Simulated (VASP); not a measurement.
Input of a VASP 6.6.1 run:

POSCAR

```
HfTe2
1.0
    3.9743065432      0.0000000000      0.0000000000
   -1.9871532716      3.4418504288      0.0000000000
    0.0000000000      0.0000000000      6.7600781363
Hf Te
1 2
Direct
    0.0000000000      0.0000000000      0.0000000000
    0.3333333333      0.6666666667      0.2580955090
    0.6666666667      0.3333333333      0.7419044910
```

File INCAR.step1:

```
SYSTEM = HfTe2
PREC = Accurate
ENCUT = 520
EDIFF = 1E-5
ISMEAR = -1
SIGMA = 0.02
LREAL = .FALSE.
LASPH = .TRUE.
NELM = 100
ALGO = Normal
ISIF = 2
LWAVE = .TRUE.
LCHARG = .FALSE.
NBANDS = 18
GGA = PE
```

File INCAR.step2:

```
SYSTEM = HfTe2
PREC = Accurate
ENCUT = 520
EDIFF = 1E-6
ISMEAR = -1
SIGMA = 0.02
LREAL = .FALSE.
LASPH = .TRUE.
NELM = 100
ALGO = Normal
ISIF = 2
LWAVE = .FALSE.
LCHARG = .FALSE.
GGA = PE
LHFCALC = .TRUE.
HFSCREEN = 0.2079
PRECFOCK = Normal
NBANDS = 18
ISTART = 1
```

KPOINTS

```
regular mesh
0
G
  6 6 2
  0 0 0
```

Potentials or basis: VASP PAW PBE potentials, release 64 (Hf_pv, Te).

Launch:

```console
$ cat potpaw_PBE.64/Hf_pv/POTCAR potpaw_PBE.64/Te/POTCAR > POTCAR
$ cp INCAR.step1 INCAR
$ mpirun -np 1 vasp_std > vasp.out
$ cp INCAR.step2 INCAR
$ mpirun -np 1 vasp_std > vasp.out
```

Problem. What does it give for the pressure?

Solution. 0.0 GPa.

Problem. Predict the band gap on the k mesh.

Solution. None (metal or under the smearing width).

Forces on the atoms (eV/Å):
```
Hf   0.000  0.000  0.000
Te   0.000  0.000 -0.106
Te   0.000  0.000  0.106
```

Caveat: the k mesh is coarse (spacing up to 0.46 Å⁻¹), so the values aren't converged, least of all with exact exchange; the PAW data sets were made with another functional, which shifts forces and pressure a little; this functional lacks dispersion, which binds the layers, so the pressure and a relaxed spacing across them are unreliable. The run has no spin-orbit coupling, so splittings on Hf, Te are missing.

The HSE06 single point behind this (3 atoms in its input) needed 21 min of wall time on one MPI rank of Intel Xeon 6975P-C (Granite Rapids). The host was shared, so the time is rough.
